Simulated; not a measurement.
# What moves the pressure of As?

```yaml
crystal:
  lattice:
    - [2.72930, 0.00000, 0.00000]
    - [0.00000, 2.72930, 0.00000]
    - [0.00000, 0.00000, 2.72930]
  atoms:
    - { symbol: As, position: [0.00000, 0.00000, 0.00000] }
```

The cell was built from the sc type and relaxed in the same program, and has space group Pm-3m; it needn't be a known or the stable phase.

Method: DFT, PBE, all-electron LAPW, scalar-relativistic.

Numerical set-up: a Γ-centred 13×13×13 k mesh, Fermi–Dirac smearing of 0.03 eV, basis error target 0.5 meV/atom, no spin polarisation.

In this reference run the pressure is 0.0 GPa (positive in compression). Each change below is made alone, on the same k mesh, with fractional coordinates held unless an atom is moved; x, y and z are the Cartesian axes.

(1) One change shifts the pressure by -3.6 GPa. Which?
A. functional r2scan
B. functional lda
C. volume scaled by 1.02
D. functional pbesol
E. no relativity
F. volume scaled by 0.98

Results:

(1) D. The others give: no relativity, +0.1 GPa; volume scaled by 0.98, +1.7 GPa; functional r2scan, -2.1 GPa; volume scaled by 1.02, -1.5 GPa; functional lda, -5.1 GPa.

Timing: 7 timed runs behind this needed 4.2 to 11 s of wall time each (median 5.9 s), on one thread of Arm Neoverse V1 (where recorded). Launch command: `dft run input.yaml --threads 1 --pin off --max-ram 2048MiB --backend cpu --events-out ev --progress --plain --runs-dir out`. Some hosts were shared with other jobs. The program was a development build.
